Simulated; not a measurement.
**Stretching the linear Hg chain**

Wanted: energy, moment and open channels of the linear Hg chain from 12 % compression to 30 % stretch.

Method: DFT PBE, plane waves, PAW; relaxation of a chain's period, in the first sound run; inputs show where later runs differ.

## Step 1: The starting structure

The cell holds 1 atom: 1 Hg. Its edges and angles: a = 7.500 Å, b = 7.500 Å, c = 2.455 Å, α = 90.0°, β = 90.0°, γ = 90.0°. Vacuum lies along a and b. The structure's axis is c.

## Step 2: Relaxing the period

Band widths follow the bond lengths, so the chain is relaxed first. The atoms and the third cell vector are free; the box across stays fixed as vacuum. Moments are seeded so that a magnetic state can form if it lies lower. A Fermi-Dirac smearing is set since the result may be a metal. The pressure printed is a third of the stress's trace over the whole box, vacuum included; only the stress along the axis is relaxed.

File input.yaml:

```yaml
crystal:
  lattice:
    - [7.5, 0.0, 0.0]
    - [0.0, 7.5, 0.0]
    - [0.0, 0.0, 2.4552]
  atoms:
    - { symbol: Hg, position: [0.5, 0.5, 0.0], spin: 0.5 }
magnetization:
  spin_polarized: true
kpoints:
  mp_grid: { grid: [1, 1, 33] }
scf:
  occupations: { method: fermi_dirac, width: 0.05 }
hamiltonian:
  xc: pbe
relax:
  cell: { fix: [a, b, alpha, beta, gamma] }
  max_steps: 60
```

Launch:

```sh
$ dft run input.yaml --threads 4 --pin off --max-ram 8192MiB --backend cpu --events-out ev --progress --plain --runs-dir out
```

Numbers of over 12 decimals in the logs are rounded to 6 here.

What it wrote:

```text
Engine: dft, x86_64-unknown-linux-gnu
Pseudopotentials: kind: paw
Pseudopotential: Hg, paw, valence charge 20, recommended cutoff 420 eV (normal), Hg.paw
Functional definition: PBE
  parameter kappa = 0.804
  parameter beta = 0.066725
  exchange = pbe_x(kappa = kappa, mu = beta*pi^2/3)
  correlation = pbe_c(beta = beta)
Crystal: 1 atoms, lattice volume = 138.105 Å³
Basis set: ecut = 420 eV, 2681 PW (Γ), exchange–correlation on 108×108×36 points (8 copies of the dense FFT grid, shifted against one another)
Bands: 15, of which v1, the nominal top of the filled ones, is band 10 counted from 1 (9 counted from 0)
Symmetry: 16 space group operations
Space group: P4/mmm (ITA 123), of the structure as read, at distance tolerance 5.2e-5 Å
Magnetic group: BNS 123.339 (UNI 999), of the structure as read, at distance tolerance 5.2e-5 Å
k-points: 17 of 33
Non-local potential: Hg, projectors of the file, l = 0: 3, l = 1: 2, l = 2: 2, l = 3: 1
PAW form: soft (Blöchl's): semilocal exchange-correlation on the pseudo side does not see the compensation charge
PAW one-centre angular grid: Hg, 590 points (default); XC on 64 Gauss nodes
Initial density: superposition of atomic densities (neutral atoms: chi_scale 0, normalization atom)
Starting moments: Σ|m| = 0.5 μB on 1 of 1 site
Initial wavefunctions: pseudopotential atomic-orbital guess
Functional: x = pbe(κ = 0.804, μ = 0.219515), c = pbe(β = 0.066725)
iter 1 solved again at ethr=6.18e-4 eV; its pass at ethr=3.10e-3 eV (dr2=1.24e-1 eV) is discarded
SCF iter   1: F=—  HF=-13812.595796 eV  |F-HF|=—  |Δ(HF+E_count)|=         —  Δρ=1.46e-2 (↑1.46e-2 ↓8.35e-3)  dr2=1.28e-1  dr2_m=1.45e-1  M=0.061 μB ∫|m|=0.061 μB  β_m=0.30  ethr=6.18e-4  ⟨swp⟩=1.0  Hψ=3574  notcnv=0
preconditioner: auto → LDOS  [metal: Δε(μ)=0.043 eV  Ē_g=11.232 eV  σ=0.050 eV  W_gap=0.21  n_scr=20 (ndim 8)  ℏωp=10.9 eV  f_vac=0.724  D(μ)=1.50/eV (n_scr^D=8)]
spin=Collinear: LDOS preconditioning applied to the charge; magnetization (m = ρ↑ − ρ↓) channel mixes plain (no charge-response kernel on spin).
SCF iter   2: F=—  HF=-13812.588176 eV  |F-HF|=—  |Δ(HF+E_count)|=   7.62e-3  Δρ=9.18e-3 (↑9.18e-3 ↓7.10e-3)  dr2=3.24e-2  dr2_m=7.42e-2  M=0.053 μB ∫|m|=0.053 μB  β_m=0.30  ethr=6.18e-4  ⟨swp⟩=2.6  Hψ=831  notcnv=0
SCF iter   3: F=—  HF=-13812.592862 eV  |F-HF|=—  |Δ(HF+E_count)|=   4.69e-3  Δρ=5.83e-3 (↑5.43e-3 ↓5.83e-3)  dr2=5.18e-3  dr2_m=3.78e-2  M=0.047 μB ∫|m|=0.047 μB  β_m=0.30  ethr=1.62e-4  ⟨swp⟩=2.4  Hψ=981  notcnv=0  defer=9
SCF iter   4: F=—  HF=-13812.597770 eV  |F-HF|=—  |Δ(HF+E_count)|=   4.91e-3  Δρ=3.95e-3 (↑3.95e-3 ↓3.88e-3)  dr2=2.24e-4  dr2_m=1.93e-2  M=0.041 μB ∫|m|=0.041 μB  β_m=0.30  ethr=2.59e-5  ⟨swp⟩=2.8  Hψ=983  notcnv=0  defer=16
SCF iter   5: F=—  HF=-13812.600117 eV  |F-HF|=—  |Δ(HF+E_count)|=   2.35e-3  Δρ=2.80e-3 (↑2.79e-3 ↓2.80e-3)  dr2=1.04e-4  dr2_m=9.86e-3  M=0.037 μB ∫|m|=0.037 μB  β_m=0.30  ethr=1.12e-6  ⟨swp⟩=2.1  Hψ=796  notcnv=0  defer=16
SCF iter   6: F=—  HF=-13812.601414 eV  |F-HF|=—  |Δ(HF+E_count)|=   1.30e-3  Δρ=2.00e-3 (↑2.00e-3 ↓1.99e-3)  dr2=6.41e-6  dr2_m=5.04e-3  M=0.033 μB ∫|m|=0.034 μB  β_m=0.30  ethr=5.21e-7  ⟨swp⟩=2.0  Hψ=848  notcnv=0  defer=16
SCF iter   7: F=—  HF=-13812.601978 eV  |F-HF|=—  |Δ(HF+E_count)|=   5.64e-4  Δρ=1.43e-3 (↑1.42e-3 ↓1.43e-3)  dr2=2.15e-6  dr2_m=2.58e-3  M=0.031 μB ∫|m|=0.031 μB  β_m=0.30  ethr=3.20e-8  ⟨swp⟩=2.5  Hψ=779  notcnv=0  defer=16
Mixer restart at iter 7: flushing history
spin-set hold released at iteration 7 (site moments contracting): the magnetisation degrees of freedom join the quasi-Newton model from the next iteration; the mixer history was flushed
SCF iter   8: F=—  HF=-13812.602267 eV  |F-HF|=—  |Δ(HF+E_count)|=   2.89e-4  Δρ=1.02e-3 (↑1.02e-3 ↓1.02e-3)  dr2=1.26e-6  dr2_m=1.32e-3  M=0.028 μB ∫|m|=0.028 μB  β_m=0.65  ethr=1.08e-8  ⟨swp⟩=2.1  Hψ=746  notcnv=0  defer=16
SCF iter   9: F=—  HF=-13812.602588 eV  |F-HF|=—  |Δ(HF+E_count)|=   3.21e-4  Δρ=3.09e-5 (↑2.92e-5 ↓3.09e-5)  dr2=1.30e-7  dr2_m=1.13e-6  M=0.019 μB ∫|m|=0.021 μB  β_m=0.82  ethr=6.29e-9  ⟨swp⟩=3.1  Hψ=1028  notcnv=0  defer=16
SCF iter  10: F=—  HF=-13812.602546 eV  |F-HF|=—  |Δ(HF+E_count)|=   4.22e-5  Δρ=2.72e-5 (↑2.44e-5 ↓2.72e-5)  dr2=4.88e-8  dr2_m=8.34e-7  M=0.016 μB ∫|m|=0.017 μB  β_m=0.91  ethr=5.00e-10  ⟨swp⟩=5.0  Hψ=1686  notcnv=0
SCF iter  11: F=—  HF=-13812.602559 eV  |F-HF|=—  |Δ(HF+E_count)|=   1.24e-5  Δρ=2.09e-5 (↑2.09e-5 ↓1.61e-5)  dr2=2.86e-7  dr2_m=3.74e-7  M=0.010 μB ∫|m|=0.011 μB  β_m=0.96  ethr=2.44e-10  ⟨swp⟩=5.3  Hψ=1770  notcnv=0
SCF iter  12: F=—  HF=-13812.602567 eV  |F-HF|=—  |Δ(HF+E_count)|=   8.72e-6  Δρ=5.93e-6 (↑3.38e-6 ↓5.93e-6)  dr2=8.53e-8  dr2_m=1.09e-8  M=0.001 μB ∫|m|=0.001 μB  β_m=0.98  ethr=2.44e-10  ⟨swp⟩=2.1  Hψ=1996  notcnv=0
SCF iter  13: F=—  HF=-13812.602567 eV  |F-HF|=—  |Δ(HF+E_count)|=   4.38e-8  Δρ=1.30e-6 (↑1.30e-6 ↓8.92e-7)  dr2=5.46e-9  dr2_m=8.13e-10  M=0.000 μB ∫|m|=0.000 μB  β_m=0.99  ethr=2.44e-10  ⟨swp⟩=4.1  Hψ=1480  notcnv=0
SCF iter  14: F=—  HF=-13812.602567 eV  |F-HF|=—  |Δ(HF+E_count)|=   1.36e-8  Δρ=4.03e-7 (↑4.03e-7 ↓2.82e-7)  dr2=6.07e-10  dr2_m=6.81e-11  M=0.000 μB ∫|m|=0.000 μB  β_m=0.99  ethr=2.73e-11  ⟨swp⟩=3.6  Hψ=1220  notcnv=0
SCF iter  15: F=-13812.602567 eV  HF=-13812.602567 eV  |F-HF|=3.64e-12  |Δ(HF+E_count)|=   1.78e-9  Δρ=4.92e-8 (↑4.92e-8 ↓3.98e-8)  dr2=5.38e-12  dr2_m=9.27e-13  M=0.000 μB ∫|m|=0.000 μB  ethr=3.04e-12  ⟨swp⟩=3.1  Hψ=1203  notcnv=0
WARN: the starting moments were not kept: the SCF closed with an absolute magnetisation of 1.7e-5 μB, where they sum to 0.5 μB in size (1 site). That is at most 0.1 of that sum. Measured as dr2_m measures the in/out step, that magnetisation stands 1.4e-11 eV from none, at or under the dr2_threshold of 1.0e-7 eV: it is no larger than a step whose dr2_m would equal this threshold. The system may hold no moment; this SC [...]
SCF 1 converged in 15 iterations: F = -13812.602567 eV  dr2 = 5.38e-12
  greatest PAW one-centre occupation: 1.000 electrons in one spin orbital (limit 2), on the Hg atom at site 0 (counted from 0), in its partial waves of l = 0
relax step   1: F+E_penalty+E_count = -13812.60256729 eV  Δ(F+E_penalty+E_count) = +0.000e0 eV  max|allowed force component| = 0.000e0 eV/Å  Δτ_max = 0.0000 Å  P = +3.180 GPa  Ω = 138.105 Å³  fix = [a, b, alpha, beta, gamma]  reactions: a -0.022, b -0.022 GPa  (15 SCF iters, dr2 threshold 1.00e-7 eV, accepted)
Crystal: 1 atoms, lattice volume = 144.838 Å³
[...]
relax step  14: F+E_penalty+E_count = -13813.33089276 eV  Δ(F+E_penalty+E_count) = -2.098e-3 eV  max|allowed force component| = 0.000e0 eV/Å  Δτ_max = 0.0000 Å  P = -0.040 GPa  Ω = 192.842 Å³  fix = [a, b, alpha, beta, gamma]  reactions: a -0.090, b -0.090 GPa  stress off target by 6.13e-2 GPa on what of the cell is left free  SCF on the basis re-selected at this cell (its energy is not comparable with the rows above)  (13 SCF iters)
relax step  15: F+E_penalty+E_count = -13813.33148760 eV  Δ(F+E_penalty+E_count) = -5.948e-4 eV  max|allowed force component| = 0.000e0 eV/Å  Δτ_max = 0.0000 Å  P = -0.048 GPa  Ω = 195.180 Å³  energy of the carried Pulay correction = -9.508e-5 eV  fix = [a, b, alpha, beta, gamma]  reactions: a -0.089, b -0.089 GPa  (6 SCF iters, dr2 threshold 9.40e-9 eV, accepted)
relax step  16: F+E_penalty+E_count = -13813.33174074 eV  Δ(F+E_penalty+E_count) = -2.531e-4 eV  max|allowed force component| = 0.000e0 eV/Å  Δτ_max = 0.0000 Å  P = -0.057 GPa  Ω = 198.129 Å³  energy of the carried Pulay correction = -2.125e-4 eV  fix = [a, b, alpha, beta, gamma]  reactions: a -0.088, b -0.088 GPa  (6 SCF iters, accepted)
relax step  17: F+E_penalty+E_count = -13813.33173029 eV  Δ(F+E_penalty+E_count) = +1.045e-5 eV  max|allowed force component| = 0.000e0 eV/Å  Δτ_max = 0.0000 Å  P = -0.058 GPa  Ω = 198.924 Å³  energy of the carried Pulay correction = -2.436e-4 eV  fix = [a, b, alpha, beta, gamma]  reactions: a -0.088, b -0.088 GPa  (6 SCF iters, accepted)
iter 1 solved again at ethr=1.82e-8 eV; its pass at ethr=3.10e-3 eV (dr2=3.64e-6 eV) is discarded
SCF iter   1: F=—  HF=-13813.329482 eV  |F-HF|=—  |Δ(HF+E_count)|=         —  Δρ=6.09e-5 (↑6.09e-5 ↓6.09e-5)  dr2=1.37e-6  dr2_m=1.81e-13  M=0.000 μB ∫|m|=0.000 μB  β_m=0.30  ethr=1.82e-8  ⟨swp⟩=4.0  Hψ=4144  notcnv=0
preconditioner: auto → none  [insulator: Δε(μ)=3.196 eV  Ē_g=9.738 eV  σ=0.050 eV  W_gap=1.00  n_scr=14 (ndim 8)  ℏωp=9.1 eV  f_vac=0.733  D(μ)=0.00/eV (n_scr^D=0)  ε∞_Penn≈1.9]
SCF iter   2: F=—  HF=-13813.330629 eV  |F-HF|=—  |Δ(HF+E_count)|=   1.15e-3  Δρ=4.24e-5 (↑4.24e-5 ↓4.24e-5)  dr2=4.79e-7  dr2_m=9.33e-14  M=0.000 μB ∫|m|=0.000 μB  β_m=0.48  ethr=6.84e-9  ⟨swp⟩=2.0  Hψ=842  notcnv=0
SCF iter   3: F=—  HF=-13813.331732 eV  |F-HF|=—  |Δ(HF+E_count)|=   1.10e-3  Δρ=1.22e-5 (↑1.22e-5 ↓1.22e-5)  dr2=7.97e-8  dr2_m=1.12e-14  M=0.000 μB ∫|m|=0.000 μB  β_m=0.64  ethr=2.40e-9  ⟨swp⟩=3.0  Hψ=912  notcnv=0
SCF iter   4: F=—  HF=-13813.331833 eV  |F-HF|=—  |Δ(HF+E_count)|=   1.01e-4  Δρ=3.42e-6 (↑3.42e-6 ↓3.42e-6)  dr2=2.85e-8  dr2_m=3.29e-15  M=0.000 μB ∫|m|=0.000 μB  β_m=0.82  ethr=3.99e-10  ⟨swp⟩=3.0  Hψ=912  notcnv=0
SCF iter   5: F=—  HF=-13813.331864 eV  |F-HF|=—  |Δ(HF+E_count)|=   3.04e-5  Δρ=4.54e-7 (↑4.53e-7 ↓4.54e-7)  dr2=4.05e-9  dr2_m=2.88e-15  M=0.000 μB ∫|m|=0.000 μB  β_m=0.79  ethr=1.43e-10  ⟨swp⟩=3.0  Hψ=912  notcnv=0
SCF iter   6: F=—  HF=-13813.331864 eV  |F-HF|=—  |Δ(HF+E_count)|=   1.34e-7  Δρ=1.02e-7 (↑1.02e-7 ↓1.02e-7)  dr2=2.11e-10  dr2_m=1.46e-16  M=0.000 μB ∫|m|=0.000 μB  β_m=0.89  ethr=2.02e-11  ⟨swp⟩=2.0  Hψ=672  notcnv=0
SCF iter   7: F=—  HF=-13813.331945 eV  |F-HF|=—  |Δ(HF+E_count)|=   8.10e-5  Δρ=3.60e-7 (↑3.60e-7 ↓3.60e-7)  dr2=2.92e-9  dr2_m=2.22e-18  M=0.000 μB ∫|m|=0.000 μB  β_m=0.89  ethr=1.06e-12  ⟨swp⟩=4.0  Hψ=986  notcnv=0
SCF iter   8: F=—  HF=-13813.331945 eV  |F-HF|=—  |Δ(HF+E_count)|=  2.73e-10  Δρ=3.46e-7 (↑3.46e-7 ↓3.46e-7)  dr2=2.68e-9  dr2_m=7.89e-18  M=0.000 μB ∫|m|=0.000 μB  β_m=0.94  ethr=1.06e-12  ⟨swp⟩=1.7  Hψ=534  notcnv=0
SCF iter   9: F=—  HF=-13813.331945 eV  |F-HF|=—  |Δ(HF+E_count)|=  9.71e-10  Δρ=2.61e-7 (↑2.61e-7 ↓2.61e-7)  dr2=1.49e-9  dr2_m=3.79e-18  M=0.000 μB ∫|m|=0.000 μB  β_m=0.97  ethr=1.06e-12  ⟨swp⟩=2.3  Hψ=702  notcnv=0
SCF iter  10: F=—  HF=-13813.331945 eV  |F-HF|=—  |Δ(HF+E_count)|=  7.71e-10  Δρ=2.22e-7 (↑2.22e-7 ↓2.22e-7)  dr2=1.12e-9  dr2_m=6.61e-20  M=0.000 μB ∫|m|=0.000 μB  β_m=0.99  ethr=1.06e-12  ⟨swp⟩=2.0  Hψ=544  notcnv=0
SCF iter  11: F=—  HF=-13813.331945 eV  |F-HF|=—  |Δ(HF+E_count)|=   1.00e-9  Δρ=6.52e-8 (↑6.52e-8 ↓6.52e-8)  dr2=9.77e-11  dr2_m=5.99e-20  M=0.000 μB ∫|m|=0.000 μB  β_m=0.99  ethr=1.06e-12  ⟨swp⟩=2.0  Hψ=714  notcnv=0
SCF iter  12: F=-13813.331945 eV  HF=-13813.331945 eV  |F-HF|=1.09e-11  |Δ(HF+E_count)|=  9.46e-11  Δρ=1.18e-8 (↑1.18e-8 ↓1.18e-8)  dr2=3.12e-12  dr2_m=3.69e-22  M=0.000 μB ∫|m|=0.000 μB  ethr=1.00e-12  ⟨swp⟩=4.0  Hψ=2052  notcnv=0
the starting moments were not kept: the SCF closed with an absolute magnetisation of 2.1e-12 μB, where they sum to 0.5 μB in size (1 site). That is at most 0.1 of that sum. Measured as dr2_m measures the in/out step, that magnetisation stands 0 eV from none, at or under the dr2_threshold of 1.0e-11 eV: it is no larger than a step whose dr2_m would equal this threshold.
SCF 18 converged in 12 iterations: F = -13813.331945 eV  dr2 = 3.12e-12
relax step  18: F+E_penalty+E_count = -13813.33194507 eV  Δ(F+E_penalty+E_count) = -2.148e-4 eV  max|allowed force component| = 0.000e0 eV/Å  Δτ_max = 0.0000 Å  P = -0.059 GPa  Ω = 198.924 Å³  fix = [a, b, alpha, beta, gamma]  reactions: a -0.089, b -0.089 GPa  stress off target by 7.91e-4 GPa on what of the cell is left free  SCF on the basis re-selected at this cell (its energy is not comparable with the rows above)  (12 SCF iters)
basis re-selected at this cell: Δ(F+E_penalty+E_count) = -2.148e-4 eV, ΔP = -0.001 GPa vs the last step (what re-selecting the basis moved, of the pressure what is left beyond the Pulay correction that the steps carried, after the strain that the cell walked since its last selection, with what the two solves' SCF thresholds leave and, on support functions, any second-order correction that the steps lacked; it is no measure of the basis error at this ecutwfc). This SCF's stress stands 7.91e-4 GPa from its target on what of the cell is left free (relax.cell.stress_tol is 5.00e-2 GPa) and its largest allowed force component is 0.00e0 eV/Å (relax.f_tol is 1.00e-2 eV/Å): [rest of the remark cut]
SCF converged after 12 iterations
Magnetization: 0.0000 μB (10.0000 up, 10.0000 down)
Absolute magnetization: 0.0000 μB (∫|ρ↑−ρ↓|, with the PAW one-centre terms)
Spin contamination: 0.0000 ħ² per cell (⟨S²⟩ above its minimum at these occupations)
Per-site moments (μB) at R_I (Å): [(-7.991032006194357e-14, 1.458775)]
Free energy (F): -13813.331945 eV
Harris-Foulkes:  -13813.331945 eV  (|F-HF|=1.09e-11)
Internal energy: -13813.331945 eV  (E = F + TS)
E sigma→0 (E₀):  -13813.331945 eV
Fermi energy:    -1.770724 eV
--- Per-component energies (eV) ---
  E_band       = -703.959911
  E_kinetic    = 605.384738
  E_local      = -5778.315316  (includes V_loc(G=0)·N_el)
  E_nonlocal   = 73.145981
  E_hartree    = 2551.592902
  E_xc         = -219.689040
  E_vxc        = -260.956048  (∫ρ·V_xc dr)
  E_paw        = -9946.596143  (= ΣΔE_a)
  E_vpaw       = -446.405848  (= ΣTr[D̂ρ^β])
  E_aug_tail   = 0.000928  (compensation charges beyond the density's cutoff)
  E_ewald      = -1098.855996
  E_smearing   = -0.000000  (= −TS)
  E_closure    = -0.000000  (closes the sum)
  Σ components = -13813.331945   (vs F -13813.331945, Δ=0.00e0)
--- Forces (eV/Å), atoms counted from 1 ---
  atom   1  Hg     0.00000000    -0.00000000     0.00000000
  max |Σ_I F_I| component: 2.52e-29 eV/Å
--- Stress (GPa, compression-positive) ---
       -0.088758       0.000000       0.000000
        0.000000      -0.088758       0.000000
        0.000000       0.000000      -0.000791
  P = ⅓ Tr σ = -0.0594 GPa (-0.594 kbar)
--- Relaxed structure (15 steps of the walk, 15 accepted, 3 SCFs on fresh bases) ---
  F+E_penalty+E_count = -13813.33194507 eV   max|allowed force component| = 0.000e0 eV/Å   (the final SCF, on the basis selected at the relaxed cell)
  cell:  # Å, volume = 198.9238 Å³
    - [7.5, 0.0, 0.0]
    - [0.0, 7.5, 0.0]
    - [0.0, 0.0, 3.536424]
  atoms:
    - { symbol: Hg, position: [0.5, 0.5, 0.0] }
```

It took 47 s on 4 threads of AMD EPYC 7R43, shared host; peak memory 0.49 GiB.

Relaxation path:

| step | energy less that of the first step (eV) | largest force component (eV/Å) | pressure (GPa) | volume (Å³) |
| --- | --- | --- | --- | --- |
| 1 | 0.0000 | 0.0000 | 3.18 | 138.10 |
| 2 | -0.2904 | 0.0000 | 1.63 | 144.84 |
| 3 | -0.4598 | 0.0000 | 1.02 | 151.57 |
| 4 | -0.5712 | 0.0000 | 0.60 | 158.48 |
| 5 | -0.6316 | 0.0000 | 0.19 | 165.38 |
| 6 | -0.6432 | 0.0000 | -0.12 | 170.24 |
| 7 | -0.6433 | 0.0000 | -0.10 | 169.94 |
| 8* | -0.6770 | 0.0000 | 0.23 | 169.94 |
| 9 | -0.6979 | 0.0000 | 0.13 | 174.58 |
| 10 | -0.7160 | 0.0000 | 0.04 | 181.32 |
| 11 | -0.7247 | 0.0000 | -0.02 | 188.22 |
| 12 | -0.7262 | 0.0000 | -0.06 | 192.37 |
| 13 | -0.7262 | 0.0000 | -0.06 | 192.84 |
| 14* | -0.7283 | 0.0000 | -0.04 | 192.84 |
| 15 | -0.7289 | 0.0000 | -0.05 | 195.18 |
| 16 | -0.7292 | 0.0000 | -0.06 | 198.13 |
| 17 | -0.7292 | 0.0000 | -0.06 | 198.92 |
| 18* | -0.7294 | 0.0000 | -0.06 | 198.92 |

Relaxation steps marked * repeat the geometry before them on a plane-wave basis chosen anew for their cell, so energy and pressure can jump there.

| cell as run | before | after | change |
| --- | --- | --- | --- |
| c (Å) | 2.455 | 3.536 | +44.0 % |

Final coordinates:

```
Hg
1.0
     7.50000    0.00000    0.00000
     0.00000    7.50000    0.00000
     0.00000    0.00000    3.53642
Hg
1
Direct
  0.50000 0.50000 0.00000
```

Numbers from this step:

```yaml
cell_length_along_the_wire: 3.536 Å
```

The cell's length comes to 3.536 Å with no moment. That is +44 % against the start, more than a small adjustment.

The cell grew by 44.0 % in its periodic edges.

[end of part 1 of 3]

[Logs are printed without paths, hosts, clocks, repeated set-up lines and the standing remarks that a program may print on its own settings, such as how far it seeks lower states.]

[Hosts, paths, dates, database ids (printed as entryN), source tags and the programs' standing remarks are cut or masked in the printed files.]
